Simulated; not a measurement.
Input

```yaml
crystal:
  lattice:
    - [0.0, 1.9393681584, 1.9393681584]
    - [1.9393681584, 0.0, 1.9393681584]
    - [1.9393681584, 1.9393681584, 0.0]
  atoms:
    - { symbol: Pd, position: [0.0, 0.0, 0.0] }
hamiltonian:
  xc: pbesol
  pseudopotentials:
    kind: paw
    paw:
      Pd: "pseudopotentials/Pd.paw"
basis:
  ecutwfc: 420
  fft_grid_basis: typed
kpoints:
  mp_grid: { grid: [23, 23, 23], shift: [0, 0, 0] }
magnetization:
  spin_polarized: false
scf:
  occupations: { method: fermi_dirac, width: 0.1 }
```

Terminal output

```
Warning: the record states the generating functional pbe (its physics header spells it `PBE`), which answers neither for hamiltonian.xc's functional nor for the pbesol family's — results may be inconsistent (PPs are generated against a specific XC)
Engine: dft, aarch64-unknown-linux-gnu
Pseudopotentials: kind: paw
Pseudopotential: Pd, paw, valence charge 18, recommended cutoff 420 eV (normal) 
Functional definition: PBEsol
  exchange = pbesol_x
  correlation = pbesol_c
Crystal: 1 atoms, lattice volume = 14.589 Å³
Basis set: ecut = 420 eV, 283 PW (Γ)
Bands: 13, of which v1, the nominal top of the filled ones, is band 9 counted from 1 (8 counted from 0)
Symmetry: 48 space group operations
Space group: Fm-3m (ITA 225), of the structure as read, at distance tolerance 2.4e-5 Å
k-points: 364 of 12167
Non-local potential: Pd, projectors of the file, l = 0: 2, l = 1: 2, l = 2: 2, l = 3: 1
PAW form: soft (Blöchl's): semilocal exchange-correlation on the pseudo side does not see the compensation charge
PAW frozen core: Pd, regenerated for the run's functional, and the local potential with it (the file was generated under x = pbe(κ = 0.804, μ = 0.2195149727645171), c = pbe(β = 0.06672455060314922))
PAW one-centre angular grid: Pd, 590 points (default); XC on 64 Gauss nodes
Initial density: superposition of atomic densities (neutral atoms: chi_scale 0, normalization atom), corrected by the library's trained network
Initial wavefunctions: pseudopotential atomic-orbital guess
Functional: x = pbesol(κ = 0.804, μ = 0.12345679012345678), c = pbesol(β = 0.046)
SCF iter   1: F=—  HF=-6906.685078 eV  |F-HF|=—  |Δ(HF+E_count)|=         —  Δρ=9.83e-3  dr2=1.21e-2  ethr=1.77e-3  ⟨swp⟩=5.0  Hψ=27421  notcnv=0
SCF iter   2: F=—  HF=-6906.681868 eV  |F-HF|=—  |Δ(HF+E_count)|=   3.21e-3  Δρ=2.47e-3  dr2=6.52e-4  ethr=6.71e-5  ⟨swp⟩=1.0  Hψ=7693  notcnv=0
SCF iter   3: F=—  HF=-6906.681703 eV  |F-HF|=—  |Δ(HF+E_count)|=   1.65e-4  Δρ=5.54e-4  dr2=1.10e-5  ethr=3.62e-6  ⟨swp⟩=2.4  Hψ=6291  notcnv=0
SCF iter   4: F=—  HF=-6906.681708 eV  |F-HF|=—  |Δ(HF+E_count)|=   4.76e-6  Δρ=7.07e-5  dr2=3.84e-7  ethr=6.13e-8  ⟨swp⟩=2.3  Hψ=6408  notcnv=0
iter 5 did not close the SCF: its close was put off for the readings that it lacked (scf_convergence_deferred on its scf_iter line)
SCF iter   5: F=-6906.681708 eV  HF=-6906.681708 eV  |F-HF|=2.20e-9  |Δ(HF+E_count)|=   1.91e-7  Δρ=7.55e-6  dr2=2.87e-9  ethr=2.13e-9  ⟨swp⟩=2.0  Hψ=7696  notcnv=0
SCF iter   6: F=-6906.681708 eV  HF=-6906.681708 eV  |F-HF|=2.18e-11  |Δ(HF+E_count)|=  8.53e-10  Δρ=6.50e-7  dr2=2.94e-11  ethr=1.59e-11  ⟨swp⟩=1.0  Hψ=13893  notcnv=0
SCF 1 converged in 6 iterations: F = -6906.681708 eV  dr2 = 2.94e-11
SCF converged after 6 iterations
Free energy (F): -6906.681708 eV
Harris-Foulkes:  -6906.681708 eV  (|F-HF|=2.18e-11)
Internal energy: -6906.619252 eV  (E = F + TS)
E sigma→0 (E₀):  -6906.650480 eV
Entropy (-TS):   -0.062456 eV (-62.456 meV/atom)
Fermi energy:    19.975562 eV
--- Per-component energies (eV) ---
  E_band       = -134.626670
  E_kinetic    = 513.542985
  E_local      = -1732.815372  (includes V_loc(G=0)·N_el)
  E_nonlocal   = 219.185191
  E_hartree    = 703.116722
  E_xc         = -167.792140
  E_vxc        = -211.321054  (∫ρ·V_xc dr)
  E_paw        = -3684.739937  (= ΣΔE_a)
  E_vpaw       = -329.452326  (= ΣTr[D̂ρ^β])
  E_aug_tail   = 0.000216  (compensation charges beyond the density's cutoff)
  E_ewald      = -2757.419441
  E_core_change = 0.302524  (= ΣΔE_core)
  E_smearing   = -0.062456  (= −TS)
  E_closure    = -0.000000  (closes the sum)
  Σ components = -6906.681708   (vs F -6906.681708, Δ=0.00e0)
```

Cost: a run of the calculation behind this took 1.6 s of wall time on 4 threads (processor not recorded). The program was a development build.
